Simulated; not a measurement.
input.yaml

```yaml
crystal:
  lattice:
    - [-1.3176156262, 1.31761485, 1.8633605653]
    - [1.31761485, -1.3176156262, 1.8633605653]
    - [1.3176188258, 1.3176188258, -1.8633619868]
  atoms:
    - { symbol: C, position: [0.9999999494, 5.06e-08, 0.0] }
    - { symbol: C, position: [0.7500000506, 0.2499999494, 0.5] }
hamiltonian:
  xc: rpbe
  pseudopotentials:
    kind: paw
    paw:
      C: "pseudopotentials/C.paw"
basis:
  ecutwfc: 420
  fft_grid_basis: typed
kpoints:
  mp_grid: { grid: [17, 17, 19], shift: [0, 0, 0] }
magnetization:
  spin_polarized: false
scf:
  occupations: { method: fermi_dirac, width: 0.1 }
  lower_state_search: "off"
output:
  stress: true
  write_density: true
  write_potential: true
  elf: true
  volumetric_format: npy
```

Terminal output

```
Warning: the atoms were moved onto the symmetric positions of the space group found under crystal.symmetry.tolerance 1.0e-5 (fractional; no operation is sought that the atoms, as they stand in a round, miss by more than twice it, and no atom is moved by as much as it), and the run uses the moved positions. Before a round's move an operation carried an atom to 3.77e-7 Å from where it should land, the largest such distance. Atom 0 (counting from 0) moved farthest, by 1.89e-7 Å; the longest move in fractions of the cell, of whichever atom, is 7.2e-3 of the tolerance, in 1 round. To run the atoms as typed, lower crystal.symmetry.tolerance until the operations that they miss are no longer found, or set crystal.symmetry.detect: false (a key that needs symmetry detection or time reversal refuses this as the deck is read). The positions used, in the order of the run's atom list: position: [1.0, 1.7476473458673356e-17, 0.0]; position: [0.75, 0.25, 0.5]; The lattice was moved too: crystal.lattice misses the space group found at crystal.symmetry.tolerance 1.0e-5 in a digit that the deck types, which is why this is a warning: making the lattice exact moves one of its numbers by a whole unit of that number's last typed decimal, or more. The operation that it misses by the most changes a squared length by the fraction 5.08e-6. The run uses the lattice that is a stretch of the typed one, with no rotation, onto the one that keeps every operation to a double's rounding (on a very oblique basis the stretch itself rounds by more); the deck's lattice vector that moved farthest moved by 3.39e-6 Å. To run the lattice as typed, set crystal.symmetry.tolerance under 2.11e-6, the least fraction by which an operation that the lattice misses changes a squared length (the same key also sets how far an atom may lie from its image, so lowering it can lose operations that the atoms keep only within it), or set crystal.symmetry.detect: false, as for the atoms. crystal.lattice made exact, in Å and degrees: [[-1.3176165293835764, 1.3176171464187494, 1.8633605653000298], [1.3176171464187494, -1.3176165293835764, 1.8633605653000298], [1.3176165293835402, 1.3176165293835402, -1.8633610016170519]]. Pasted over the deck's crystal.lattice, beside positions in fractional coordinates, it runs the same cell (given as lengths and angles, that cell in the form's own orientation, a rigid turn of the misfit's size from the one run here, for which a checkpoint.post_process_only pass over this run's state can be refused: where this run relaxes nothing, give such a pass this deck's own crystal.lattice, as typed; behind a relaxation, as crystal.lattice, the state's own cell, identity.cell in its checkpoint.json), and a matrix so pasted ends this notice, except on a very skew basis of the lattice, where the rounding of the pasted numbers themselves can read as a misfit: the cell is then moved again, and that move is told again. The lattice as run is in this notice's lattice.as_run_ang field (Run.prep()["deck_notices"] in Python, the deck_notice line of an events file, deck_notices of dft run --dry-run=json, or deck_notices in record.json in the deck's checkpoint.write directory).
Warning: 32 symmetry operations that the atoms keep within the bar at which the run's group was sought (crystal.symmetry.tolerance 1.0e-5, or twice it) were not taken beside the 16 unitary ones that the detection took (of a slab, those that keep its plane). If the more symmetric cell is meant, write the vectors of crystal.lattice to more decimals, or, with the positions in fractional coordinates, give it by lengths and angles (which lays the cell in the standard orientation, to which the deck's other Cartesian keys then refer), with the lengths that are meant to be equal typed equal, the angles likewise, and each angle that the symmetry fixes typed at its exact value (of a frozen-density pass: in the run whose state it reads). The detection then takes those 32 too, where the atoms keep them as a group. The lattice (crystal.lattice as typed, or as saved on a frozen-density pass laid at its state's geometry) misses each of them by more than the tolerance, the farthest off changing a squared length by the fraction 3.6e-5. The run does not impose them: its cell is that one, or, where this deck is also told that its lattice was moved onto its group, that cell laid onto the operations that were taken. If the cell is strained on purpose, what lies past the tolerance is rightly left out.
Warning: crystal.symmetry: narrowed to the stabiliser of the k-point mesh — unitary ops 16 → 4; excluded 12 operations that carry a point of the 17×17×19 mesh (shift [0, 0, 0]) off the mesh (the run samples exactly the mesh kpoints.mp_grid names, as under crystal.symmetry.detect: false, and its converged state has the mesh's symmetry, not the crystal's; ε∞, the Born charges and the force constants of a linear response (`dielectric:` by the response, `phonons.method: dfpt`) are averaged over those of the crystal's operations that the state keeps within a tolerance, where `mesh_tensors`, `unaveraged_element` or `gamma_mean_max_change_ev_ang2` stands beside them; a row that `dielectric.field_direction` solves alone is averaged likewise, with nothing beside; a Γ-centred mesh of equal divisions is mapped onto itself by every operation and keeps the whole group, as does a half-shifted one under kpoints.further_shifts: images)
Engine: dft, aarch64-unknown-linux-gnu
Pseudopotentials: kind: paw
Pseudopotential: C, paw, valence charge 4, recommended cutoff 420 eV (normal) 
Functional definition: RPBE
  parameter kappa = 0.804
  parameter beta = 0.06672455060314922
  exchange = rpbe_x(kappa = kappa, mu = beta*pi^2/3)
  correlation = pbe_c(beta = beta)
Crystal: 2 atoms, lattice volume = 12.940 Å³
Basis set: ecut = 420 eV, 259 PW (Γ)
Bands: 8, of which v1, the nominal top of the filled ones, is band 4 counted from 1 (3 counted from 0)
Symmetry: 4 space group operations
...
Engine: dft, aarch64-unknown-linux-gnu
Pseudopotentials: kind: paw
Pseudopotential: C, paw, valence charge 4, recommended cutoff 420 eV (normal) 
Functional definition: RPBE
  parameter kappa = 0.804
  parameter beta = 0.06672455060314922
  exchange = rpbe_x(kappa = kappa, mu = beta*pi^2/3)
  correlation = pbe_c(beta = beta)
Crystal: 2 atoms, lattice volume = 12.940 Å³
Basis set: ecut = 420 eV, 259 PW (Γ)
Bands: 8, of which v1, the nominal top of the filled ones, is band 4 counted from 1 (3 counted from 0)
Symmetry: 4 space group operations
k-points: 1458 of 5491
Non-local potential: C, projectors of the file, l = 0: 2, l = 1: 2, l = 2: 1
PAW form: soft (Blöchl's): semilocal exchange-correlation on the pseudo side does not see the compensation charge
PAW frozen core: C, regenerated for the run's functional, and the local potential with it (the file was generated under x = pbe(κ = 0.804, μ = 0.2195149727645171), c = pbe(β = 0.06672455060314922))
PAW one-centre angular grid: C, 110 points (default); XC on 64 Gauss nodes
Initial density: superposition of atomic densities (neutral atoms: chi_scale 0, normalization atom), corrected by the library's trained network
Initial wavefunctions: pseudopotential atomic-orbital guess
Functional: x = rpbe, c = pbe(β = 0.06672455060314922)
SCF iter   1: F=—  HF=-503.918183 eV  |F-HF|=—  |Δ(HF+E_count)|=         —  Δρ=4.56e-3  dr2=9.70e-4  ethr=1.77e-3  ⟨swp⟩=4.6  Hψ=74140  notcnv=0
SCF iter   2: F=—  HF=-503.918265 eV  |F-HF|=—  |Δ(HF+E_count)|=   8.17e-5  Δρ=2.35e-3  dr2=2.82e-4  ethr=1.21e-5  ⟨swp⟩=1.0  Hψ=23350  notcnv=0
SCF iter   3: F=—  HF=-503.918327 eV  |F-HF|=—  |Δ(HF+E_count)|=   6.23e-5  Δρ=1.78e-4  dr2=1.71e-6  ethr=3.53e-6  ⟨swp⟩=1.3  Hψ=12503  notcnv=0
SCF iter   4: F=—  HF=-503.918327 eV  |F-HF|=—  |Δ(HF+E_count)|=   2.82e-7  Δρ=4.95e-5  dr2=9.68e-8  ethr=2.14e-8  ⟨swp⟩=1.9  Hψ=15232  notcnv=0
iter 5 did not close the SCF: its close was put off for the readings that it lacked (scf_convergence_deferred on its scf_iter line)
SCF iter   5: F=-503.918327 eV  HF=-503.918327 eV  |F-HF|=1.24e-9  |Δ(HF+E_count)|=   5.35e-8  Δρ=7.70e-6  dr2=6.15e-9  ethr=1.21e-9  ⟨swp⟩=2.2  Hψ=16794  notcnv=0
SCF iter   6: F=-503.918327 eV  HF=-503.918327 eV  |F-HF|=2.29e-11  |Δ(HF+E_count)|=  5.49e-10  Δρ=9.51e-7  dr2=8.37e-11  ethr=7.69e-11  ⟨swp⟩=4.2  Hψ=52799  notcnv=0
SCF 1 converged in 6 iterations: F = -503.918327 eV  dr2 = 8.37e-11
SCF converged after 6 iterations
Free energy (F): -503.918327 eV
Harris-Foulkes:  -503.918327 eV  (|F-HF|=2.29e-11)
Internal energy: -503.918327 eV  (E = F + TS)
E sigma→0 (E₀):  -503.918327 eV
Fermi energy:    13.096007 eV
--- Per-component energies (eV) ---
  E_band       = 23.479779
  E_kinetic    = 175.818510
  E_local      = -130.805877  (includes V_loc(G=0)·N_el)
  E_nonlocal   = 50.821548
  E_hartree    = 28.652345
  E_xc         = -95.379809
  E_vxc        = -118.114474  (∫ρ·V_xc dr)
  E_paw        = -199.975087  (= ΣΔE_a)
  E_vpaw       = -11.544550  (= ΣTr[D̂ρ^β])
  E_aug_tail   = 0.000012  (compensation charges beyond the density's cutoff)
  E_ewald      = -333.020339
  E_core_change = -0.029629  (= ΣΔE_core)
  E_smearing   = -0.000000  (= −TS)
  E_closure    = 0.000000  (closes the sum)
  Σ components = -503.918327   (vs F -503.918327, Δ=0.00e0)
--- Stress (GPa, compression-positive) ---
      -38.254833       0.000320       0.000221
        0.000320     -38.254833       0.000221
        0.000221       0.000221     -38.241199
  P = ⅓ Tr σ = -38.2503 GPa (-382.503 kbar)
--- Band table (eV; the first three rows and the last of 1458) ---
  k-point 0: bands = ["-8.6777", "11.1790", "11.1790", "11.1792", "16.4278", "16.4280", "16.4280", "21.5354"]
  k-point 1: bands = ["-8.5845", "10.8334", "10.8337", "10.9169", "16.3478", "16.8495", "16.8498", "21.6631"]
  k-point 2: bands = ["-8.3052", "10.0335", "10.0336", "10.1905", "16.1329", "17.8760", "17.8763", "21.9064"]
  k-point 1457: bands = ["-0.7686", "-0.7297", "5.3652", "5.6614", "15.7269", "16.0580", "26.0431", "26.0819"]
```

Time and hardware: the RPBE equation of state behind this (2 atoms in its input) took 7.5 s (wall time) on 2 threads of Arm Neoverse V1. The host was shared with other jobs. The program was a development build.
